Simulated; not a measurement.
**La3InN (antiperovskite): other levels of theory at one geometry**

One table from this session's results is given with a row withheld; the runs are named, their logs left out.

Program: an electronic-structure code. Level of theory: DFT at several levels, plane waves, PAW. These are calculated values, not measurements.

2 further runs of the same task are left out: 2 that didn't finish.

**The structure to begin with**

It takes space group Pm-3m (No. 221, cubic). Conventional cell: a = 5.142 Å, b = 5.142 Å, c = 5.142 Å, α = 90.00°, β = 90.00°, γ = 90.00°. La (site symmetry 4/mmm) has 2 N at 2.57 Å as nearest neighbours. Around In (site symmetry m-3m) lie 12 La at 3.64 Å. Around N (site symmetry m-3m) lie 6 La at 2.57 Å.

As a file:

```cif
data_structure
_symmetry_space_group_name_H-M 'Pm-3m'
_symmetry_Int_Tables_number 221
_cell_length_a 5.1420
_cell_length_b 5.1420
_cell_length_c 5.1420
_cell_angle_alpha 90.000
_cell_angle_beta 90.000
_cell_angle_gamma 90.000
_cell_volume 135.95
loop_
_atom_site_label
_atom_site_type_symbol
_atom_site_symmetry_multiplicity
_atom_site_Wyckoff_symbol
_atom_site_fract_x
_atom_site_fract_y
_atom_site_fract_z
_atom_site_occupancy
La1 La 3 c 0.00000 0.50000 0.50000 1
In1 In 1 a 0.00000 0.00000 0.00000 1
N1 N 1 b 0.50000 0.50000 0.50000 1
```

This cell comes from an earlier session at PBE: 27.191 Å³/atom at 0.00 GPa, on a 6×6×6 mesh, a metal on this mesh.

Levels to run: PBE+SOC; r²SCAN; PBEsol; LDA. Hardware: 4 threads of Intel Xeon Platinum 8259CL at 2.50GHz (Skylake/Cascade Lake), shared host.

Set-up of the first run:

File input.yaml:

```yaml
crystal:
  lattice:
    - [5.141968933, 0.0, 0.0]
    - [0.0, 5.141968933, 0.0]
    - [0.0, 0.0, 5.141968933]
  atoms:
    - { symbol: La, position: [0.0, 0.5, 0.5] }
    - { symbol: La, position: [0.5, 0.0, 0.5] }
    - { symbol: La, position: [0.5, 0.5, 0.0] }
    - { symbol: In, position: [0.0, 0.0, 0.0] }
    - { symbol: "N", position: [0.5, 0.5, 0.5] }
basis:
  ecutwfc: 420
  ecutrho_ratio: 4
kpoints:
  mp_grid: { grid: [6, 6, 6] }
hamiltonian:
  xc: pbe
scf:
  occupations: { method: gaussian, width: 0.05 }
output:
  forces: true
  stress: true
  eigenvalues: true
  populations: true
  hubbard: { sites: [{ species: La, l: f }] }
  dos: { projected: true, de: 0.02 }
  write_density: true
  write_potential: true
  elf: true
  volumetric_format: npy
magnetization:
  noncollinear: true
  spin_orbit: true
```

Started as:

```bash
dft run input.yaml --threads 4 --pin off --max-ram 8192MiB --backend cpu --events-out ev --progress --plain --runs-dir out
```

Steps of the session up to this table: PBE+SOC; r²SCAN; PBEsol; LDA.

One of the session's tables, all rows but one given; the rest of the session is left out.

```
  level  pressure (GPa)
    PBE             0.0
    LDA            -4.8
 PBEsol            -2.9
PBE+SOC             0.0
 r²SCAN               ?
```

Q: Estimate the row for r²SCAN from the others.

As computed: pressure (GPa): -0.1. In the column «pressure (GPa)» it lies between PBEsol (-2.9) and PBE (0.0).

The pressure runs from -4.8 GPa (LDA) to 0.0 GPa (PBE); a negative pressure means that level wants a smaller cell, a positive one a larger cell. Total energies of different levels have different zeros and can't be compared.

Wall times with 5 atoms in the input: LDA single point, 2.6 s; PBEsol single point, 3 s; r2SCAN single point, 5.5 s; PBE single point, 18 s; PBE single point with spin-orbit coupling, 19 s. They ran on 4 threads of Intel Xeon Platinum 8259CL (Skylake/Cascade Lake). This isn't a like-for-like benchmark. The machines were shared, so the times are rough. The program was a development build.
